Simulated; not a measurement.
## Two states of Ca$_{3}$Mn$_{2}$O$_{7}$

```xyz
12
Lattice="-0.0059 3.7556 -0.0770 3.8244 -0.0059 -0.0092 1.9334 2.0779 -10.2283" Properties=species:S:1:pos:R:3 pbc="T T T"
O     2.0134    5.3991  -10.1321
Ca    1.9520    1.9348   -3.7765
Ca    3.6791    4.0739   -6.4035
O     1.9896    4.1267   -8.3093
O     3.7890    2.2748   -8.3072
O     0.3306    1.8715   -1.7579
O     1.9885    3.6914   -1.8399
Mn    1.8179    2.2827   -8.1665
Mn    3.9602    3.8395   -1.9471
O     2.0313    1.9244   -6.2055
O     4.2010    3.6326   -4.3250
Ca    2.1048    1.8601   -0.0538
```

The numbers come from plane-wave PAW DFT: PBE, with U = 1.93 eV and J = 0.89 eV on Mn d (all-electron-ortho-atomic projectors), 420 eV, 5×5×2 (shifted by 0.5, 0.5, 0 steps) k points, fermi-dirac occupations (width 0.0205 eV). Nothing was relaxed.

State A: Mn8 up, Mn9 up (collinear spin). State B: Mn8 up, Mn9 down (collinear spin).

Question: Which state is lower, and how do they differ?

Answer: State A is lower by 6.2 meV an atom at zero smearing.

| state | free energy (meV/atom) | largest moment in a small sphere (μB) | net moment (μB/cell) | gap on mesh (eV) | pressure (GPa) | largest force (eV/Å) |
| --- | --- | --- | --- | --- | --- | --- |
| A | 0.0 | 2.52 | 6.00 | 0.40 | -5.4 | 2.57 |
| B | 6.2 | 2.35 | 0.00 | 0.22 | -5.6 | 2.87 |

Origin: a strained cell with displaced atoms, so it need not be a known compound. Caveats: an odd or shifted mesh can miss the band edges, so this level's true gap may be smaller; atoms or cell far from equilibrium.

Cost: of two timed runs behind this (inputs of 12 atoms), the shorter took 27 s of wall time and the longer 29 s, on 2 threads (processor not recorded). The program was a development build.
